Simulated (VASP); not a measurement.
# Settings for P₂: self-consistent run

P₂, molecule in box, 2 atoms in the cell. SCAN; PAW potentials P (PBE set). VASP 6.6.1.

Wanted: energy within 1 meV/atom.

What the run is for: comparing ways to reach the ground state.

POSCAR:
```
P
1.0
    9.0000000000      0.0000000000      0.0000000000
    0.0000000000      9.0000000000      0.0000000000
    0.0000000000      0.0000000000     11.0000000000
P
2
Direct
    0.5014444400      0.5023333300      0.4170272700
    0.5014444400      0.5023333300      0.5891545500
```

## Way to the ground state

| Way to the ground state | Energy less reference (meV/atom) | Time (s) |
|---|---|---|
| plain run (ALGO Normal) | 0.0 | 233 |
| PBE orbitals, then all bands at once (ALGO All, ISEARCH 1) (time of both runs) | 0.0 | 177 |
| PBE orbitals, then ALGO Normal (time of both runs) | 0.0 | 147 |
| ALGO Fast | 0.1 | 344 |
| all bands at once from scratch | 0.0 | 134 |
| PBE orbitals, then damped steps (TIME 0.2) (time of both runs) | 0.0 | 118 |
| PBE orbitals, then damped steps (TIME 0.5) (time of both runs) | 0.0 | 97 |
| linear mixing | 0.0 | 102 |
| slow linear mixing | 0.3 | 559 |
| more empty bands | 0.0 | 294 |
| kinetic-energy density not mixed (LMIXTAU F) | 0.0 | 126 |

Chosen: PBE orbitals, then damped steps (TIME 0.5) (time of both runs), the fastest of those that stay within the tolerance.

## The input

INCAR.step1:
```
SYSTEM = P
  ALGO = Normal
  EDIFF = 1E-5
  EFERMI = MIDGAP
  ENCUT = 440
  GGA = PE
  GGA_COMPAT = .FALSE.
  ISIF = 0
  ISMEAR = 0
  LASPH = .TRUE.
  LCHARG = .TRUE.
  LREAL = .FALSE.
  LWAVE = .TRUE.
  NELM = 100
  NELMDL = -8
  PREC = Accurate
  SIGMA = 0.03
```

INCAR.step2:
```
SYSTEM = P
  ALGO = Damped
  EDIFF = 1E-6
  EFERMI = MIDGAP
  ENCUT = 440
  GGA_COMPAT = .FALSE.
  ISIF = 0
  ISMEAR = 0
  ISTART = 1
  LASPH = .TRUE.
  LCHARG = .FALSE.
  LMIXTAU = .TRUE.
  LREAL = .FALSE.
  LWAVE = .FALSE.
  METAGGA = SCAN
  NELM = 100
  NELMDL = -8
  PREC = Accurate
  SIGMA = 0.03
  TIME = 0.5
```

KPOINTS:
```
k-points
0
Gamma
  1 1 1
```

Commands (each step's output is kept before the next begins):
```
cat potpaw_PBE.64/P/POTCAR > POTCAR
cp INCAR.step1 INCAR
mpirun -np 1 vasp_gam > vasp.out
cp INCAR.step2 INCAR
mpirun -np 1 vasp_gam > vasp.out
```

The chosen input took VASP 6.6.1 97 s on 1 core (Intel Xeon Platinum 8488C (Sapphire Rapids)), a shared host.
